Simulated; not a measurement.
## Run, ScCu

The input, for the program (plane waves, PAW):

```yaml
crystal:
  lattice:
    - [3.2223147, 0.0, 0.0]
    - [0.0, 3.2223147, 0.0]
    - [0.0, 0.0, 3.2223147]
  atoms:
    - { symbol: Cu, position: [0.0, 0.0, 0.0] }
    - { symbol: Sc, position: [0.5, 0.5, 0.5] }
  symmetry: { tolerance: 0.0003 }
kpoints:
  mp_grid: { grid: [10, 10, 10], shift: [0, 0, 0] }
  band_path:
    path:
      - [0.0, 0.0, 0.0]
      - [0.0, 0.5, 0.0]
      - [0.5, 0.5, 0.0]
      - [0.0, 0.0, 0.0]
      - [0.5, 0.5, 0.5]
      - [0.0, 0.5, 0.0]
    npoints: 10
magnetization:
  spin_polarized: false
scf:
  occupations: { method: fermi_dirac, width: 0.0173 }
  lower_state_search: "off"
  max_iter: 200
hamiltonian:
  pseudopotentials: { kind: paw }
  xc: pbe
basis:
  ecutwfc: 420
  fft_grid_basis: typed
output:
  forces: true
  stress: true
  eigenvalues: true
  bader: true
  populations: true
  elf: true
  write_potential: true
  volumetric_format: npy
  dos:
    e_range: [-12, 8]
    de: 0.05
    projected: { site_lists: { Cu: [Cu], Sc: [Sc] } }
checkpoint:
  read: saved_state
```

The run starts from an earlier solution of this cell. 

Parts of the output:

```
Pseudopotentials: kind: paw
Pseudopotential: Cu, paw, valence charge 19, recommended cutoff 420 eV (normal), Cu.paw
Pseudopotential: Sc, paw, valence charge 11, recommended cutoff 420 eV (normal), Sc.paw
Functional definition: PBE
  exchange = pbe_x(kappa = kappa, mu = beta*pi^2/3)
  correlation = pbe_c(beta = beta)
Crystal: 2 atoms, lattice volume = 33.458 Å³
Basis set: ecut = 420 eV, 619 PW (Γ), exchange–correlation on 48×48×48 points (8 copies of the dense FFT grid, shifted against one another)
Bands: 19, of which v1, the nominal top of the filled ones, is band 15 counted from 1 (14 counted from 0)
Symmetry: 48 space group operations
Space group: Pm-3m (ITA 221), of the structure as read, at distance tolerance 9.7e-4 Å
k-points: 56 of 1000
Initial density: read from a saved state, or passed on in memory by an earlier SCF of this step, an earlier step, the calling program or the single point that the run made first
Functional: x = pbe(κ = 0.804, μ = 0.2195), c = pbe(β = 0.0667)
SCF iter   1: F=—  Δρ=6.42e-3  dr2=1.04e-2
SCF iter   2: F=—  Δρ=2.03e-3  dr2=6.18e-4
SCF iter   3: F=—  Δρ=6.61e-4  dr2=1.11e-4
SCF iter   4: F=—  Δρ=1.69e-4  dr2=7.88e-6
SCF iter   5: F=—  Δρ=2.86e-5  dr2=1.08e-7
SCF iter   6: F=-8761.5379 eV  Δρ=1.84e-6  dr2=5.08e-10
Free energy (F): -8761.5379 eV
Harris-Foulkes:  -8761.5379 eV  (|F-HF|=2.22e-10)
Internal energy: -8761.5369 eV  (E = F + TS)
E sigma→0 (E₀):  -8761.5374 eV
Entropy (-TS):   -0.0010 eV (-0.495 meV/atom)
Fermi energy:    13.1115 eV
--- Per-component energies (eV) ---
  E_band       = -565.8347
  E_kinetic    = 561.7927
  E_local      = -5564.7891  (includes V_loc(G=0)·N_el)
  E_nonlocal   = 466.8097
  E_hartree    = 2388.3044
  E_xc         = -194.9470
  E_vxc        = -246.1082  (∫ρ·V_xc dr)
  E_paw        = -2614.0635  (= ΣΔE_a)
  E_vpaw       = -560.1483  (= ΣTr[D̂ρ^β])
  E_aug_tail   = 0.0003  (compensation charges beyond the density's cutoff)
  E_ewald      = -3804.6445
  E_smearing   = -0.0010  (= −TS)
--- Stress (GPa, compression-positive) ---
        3.3119       0.0000       0.0000
        0.0000       3.3119       0.0000
        0.0000       0.0000       3.3119
  P = ⅓ Tr σ = 3.3119 GPa (33.119 kbar)
--- Löwdin populations: 2 sites ---
  site symbol       q [e]
     0     Cu     18.7514
     1     Sc     10.9399
  spilling = 0.0103 (of n_electrons = 30.0000)
--- Bader charges: 2 sites ---
  site symbol  charge [e]  shift [e]
     0     Cu     -1.3691     0.0003
     1     Sc      1.3691     0.0003
```

Origin: a known structure type with other elements, at an estimated volume, so it need not be a known compound.

Cost: the run behind this (2 atoms in its input) took 9.5 s of wall time on one thread (processor not recorded). The program was a development build.
